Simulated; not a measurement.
**Structures of P$_{3}$Ir: which is lowest?**

Plane-wave DFT with scalar-relativistic PAW potentials, cutoff 420 eV, Γ-centred meshes chosen by cell and gap, Gaussian smearing with energies taken to zero width. Every cell was relaxed (cell and atoms) in a run of its own, within the symmetry of its start. Functional: PBE.

Relaxed structures (starts from databases or built by putting these elements on another compound's sites):
A. P6_3/mmc, 8 atoms in the computed cell, a = 4.203 Å, c = 11.565 Å; sites (symmetry × multiplicity) P -6m2 × 2 + 3m. × 4, Ir -6m2 × 2; start: built
B. R-3, 8 atoms in the computed cell, a = 6.592 Å, c = 12.497 Å; sites (symmetry × multiplicity) P 1 × 18, Ir 3. × 6; start: built
C. R-3m, 8 atoms in the computed cell, a = 6.885 Å, c = 8.860 Å; sites (symmetry × multiplicity) P .m × 18, Ir 3m × 6; start: built

Task: Rank them by energy. Could pressure change the order?

Result:
| structure | group | E − E(lowest) (meV/atom) | V (Å³/atom) | gap on mesh (eV) |
| --- | --- | --- | --- | --- |
| B | R-3 | 0.0 | 19.59 | 0.59 |
| C | R-3m | 71 | 15.15 | 0.00 |
| A | P6_3/mmc | 422 | 22.12 | 0.23 |

B is lowest, 71 meV/atom under C. C is denser by 4.44 Å³/atom, so pressure favours it: ΔE/ΔV, with ΔE in eV and 1 eV/Å³ = 160.2 GPa, gives about 2.6 GPa for equal enthalpy if both cells were rigid, a rough figure since the two compress differently. Other structures may lie lower than all of these, and vibrations aren't counted.

Spin-orbit coupling is left out, which matters for the bands of heavy elements.

Run times: 3 timed runs behind this (PBE cell relaxation; inputs of 8 atoms) took 56 s to 4.3 min of wall time each, on one thread of Arm Neoverse V1 or Arm Neoverse V2. Launch command: `dft run input.yaml --threads 1 --pin off --max-ram 2560MiB --backend cpu --events-out ev --progress --plain --runs-dir out`. The hosts were shared, and the program was a development build.
